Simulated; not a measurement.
**K2NaYF6, relaxation**

Run with:

```bash
dft run input.yaml --threads 2 --pin off --max-ram 2560MiB --backend cpu --events-out ev --progress --plain --runs-dir out
```

The input file (plane waves):

```yaml
crystal:
  lattice:
    - [0.0, 4.382766, 4.382766]
    - [4.382766, 0.0, 4.382766]
    - [4.382766, 4.382766, 0.0]
  atoms:
    - { symbol: F, position: [0.75, 0.25, 0.25] }
    - { symbol: F, position: [0.25, 0.75, 0.25] }
    - { symbol: F, position: [0.25, 0.75, 0.75] }
    - { symbol: F, position: [0.75, 0.25, 0.75] }
    - { symbol: F, position: [0.25, 0.25, 0.75] }
    - { symbol: F, position: [0.75, 0.75, 0.25] }
    - { symbol: "Y", position: [0.0, 0.0, 0.0] }
    - { symbol: K, position: [0.25, 0.25, 0.25] }
    - { symbol: K, position: [0.75, 0.75, 0.75] }
    - { symbol: Na, position: [0.5, 0.5, 0.5] }
  symmetry: { tolerance: 0.0003 }
kpoints:
  mp_grid: { grid: [6, 6, 6], shift: [0, 0, 0] }
magnetization:
  spin_polarized: false
scf:
  occupations: { method: fermi_dirac, width: 0.0649 }
  lower_state_search: "off"
hamiltonian:
  pseudopotentials: { kind: paw }
  xc: pbe
basis:
  ecutwfc: 420
  fft_grid_basis: typed
relax:
  max_steps: 80
  cell: { p_target: 0.0 }
  f_tol: 0.03
output:
  forces: true
  stress: true
  eigenvalues: true
  bader: true
  populations: true
  elf: true
  write_potential: true
  volumetric_format: npy
  dos:
    e_range: [-12, 8]
    de: 0.05
    projected: { site_lists: { F: [F], K: [K], Na: [Na], "Y": ["Y"] } }
checkpoint:
  read: saved_state
```

Origin of the cell: a known structure type with other elements, at an estimated volume, so it need not be a known compound.

The saved state is a converged single point of the same cell.

Steps («new basis» is an SCF on plane waves selected anew at the same cell):

```csv
step,ΔF (meV/atom),max force component (eV/Å),P (GPa),volume (Å³),SCF iterations,step was
1,0.0,0.641,0.37,168.37,5,accepted
2,-7.7,0.078,1.31,169.23,6,accepted
3,-9.1,0.011,0.21,173.86,6,accepted
4,-8.9,0.001,0.01,174.77,5,accepted
5,-11.1,0.000,0.26,174.77,6,new basis
6,-10.9,0.001,0.03,175.80,5,accepted
7,-11.1,0.001,0.05,175.80,6,new basis
```

Step 1, with forces in eV/Å:

```xyz
10
Lattice="0.000 4.383 4.383 4.383 0.000 4.383 4.383 4.383 0.000" Properties=species:S:1:pos:R:3:forces:R:3 pbc="T T T" step=1
F     2.191    4.383    4.383   -0.641    0.000    0.000
F     4.383    2.191    4.383    0.000   -0.641    0.000
F     6.574    4.383    4.383    0.641    0.000    0.000
F     4.383    6.574    4.383    0.000    0.641    0.000
F     4.383    4.383    2.191    0.000    0.000   -0.641
F     4.383    4.383    6.574    0.000    0.000    0.641
Y     0.000    0.000    0.000    0.000    0.000    0.000
K     2.191    2.191    2.191    0.000    0.000    0.000
K     6.574    6.574    6.574    0.000    0.000    0.000
Na    4.383    4.383    4.383    0.000    0.000    0.000
```

Step 2, with forces in eV/Å:

```xyz
10
Lattice="0.000 4.390 4.390 4.390 0.000 4.390 4.390 4.390 0.000" Properties=species:S:1:pos:R:3:forces:R:3 pbc="T T T" step=2
F     2.161    4.390    4.390   -0.078    0.000    0.000
F     4.390    2.161    4.390    0.000   -0.078    0.000
F     6.620    4.390    4.390    0.078    0.000    0.000
F     4.390    6.620    4.390    0.000    0.078    0.000
F     4.390    4.390    2.161    0.000    0.000   -0.078
F     4.390    4.390    6.620    0.000    0.000    0.078
Y     0.000    0.000    0.000    0.000    0.000    0.000
K     2.195    2.195    2.195    0.000    0.000    0.000
K     6.585    6.585    6.585    0.000    0.000    0.000
Na    4.390    4.390    4.390    0.000    0.000    0.000
```

Step 3, with forces in eV/Å:

```xyz
10
Lattice="0.000 4.430 4.430 4.430 0.000 4.430 4.430 4.430 0.000" Properties=species:S:1:pos:R:3:forces:R:3 pbc="T T T" step=3
F     2.165    4.430    4.430   -0.011    0.000    0.000
F     4.430    2.165    4.430    0.000   -0.011    0.000
F     6.695    4.430    4.430    0.011    0.000    0.000
F     4.430    6.695    4.430    0.000    0.011    0.000
F     4.430    4.430    2.165    0.000    0.000   -0.011
F     4.430    4.430    6.695    0.000    0.000    0.011
Y     0.000    0.000    0.000    0.000    0.000    0.000
K     2.215    2.215    2.215    0.000    0.000    0.000
K     6.645    6.645    6.645    0.000    0.000    0.000
Na    4.430    4.430    4.430    0.000    0.000    0.000
```

Step 5, with forces in eV/Å:

```xyz
10
Lattice="0.000 4.438 4.438 4.438 0.000 4.438 4.438 4.438 0.000" Properties=species:S:1:pos:R:3:forces:R:3 pbc="T T T" step=5
F     2.166    4.438    4.438    0.000    0.000    0.000
F     4.438    2.166    4.438    0.000    0.000    0.000
F     6.709    4.438    4.438    0.000    0.000    0.000
F     4.438    6.709    4.438    0.000    0.000    0.000
F     4.438    4.438    2.166    0.000    0.000    0.000
F     4.438    4.438    6.709    0.000    0.000    0.000
Y     0.000    0.000    0.000    0.000    0.000    0.000
K     2.219    2.219    2.219    0.000    0.000    0.000
K     6.656    6.656    6.656    0.000    0.000    0.000
Na    4.438    4.438    4.438    0.000    0.000    0.000
```

Step 7, with forces in eV/Å:

```xyz
10
Lattice="0.000 4.446 4.446 4.446 0.000 4.446 4.446 4.446 0.000" Properties=species:S:1:pos:R:3:forces:R:3 pbc="T T T" step=7
F     2.168    4.446    4.446   -0.001    0.000    0.000
F     4.446    2.168    4.446    0.000   -0.001    0.000
F     6.725    4.446    4.446    0.001    0.000    0.000
F     4.446    6.725    4.446    0.000    0.001    0.000
F     4.446    4.446    2.168    0.000    0.000   -0.001
F     4.446    4.446    6.725    0.000    0.000    0.001
Y     0.000    0.000    0.000    0.000    0.000    0.000
K     2.223    2.223    2.223    0.000    0.000    0.000
K     6.669    6.669    6.669    0.000    0.000    0.000
Na    4.446    4.446    4.446    0.000    0.000    0.000
```

```yaml
Free_energy_lowered_by: 11.1 meV/atom
Volume_change: 4.41 %
Final_pressure: 0.05 GPa
Relaxation_steps_listed: 7
Formation_energy_elements_under_the_same_functional_gases_as_molecules_uncorrected: -3.305 eV/atom
Gap_on_the_mesh: 6.29 eV
```

Caveats: the relaxation held the start's symmetry, so the end may be a saddle point.

It ran for 45 s on 2 threads of AMD EPYC 7B13 (Zen 3), with other jobs on the host, peak memory 0.59 GiB, from a saved density.
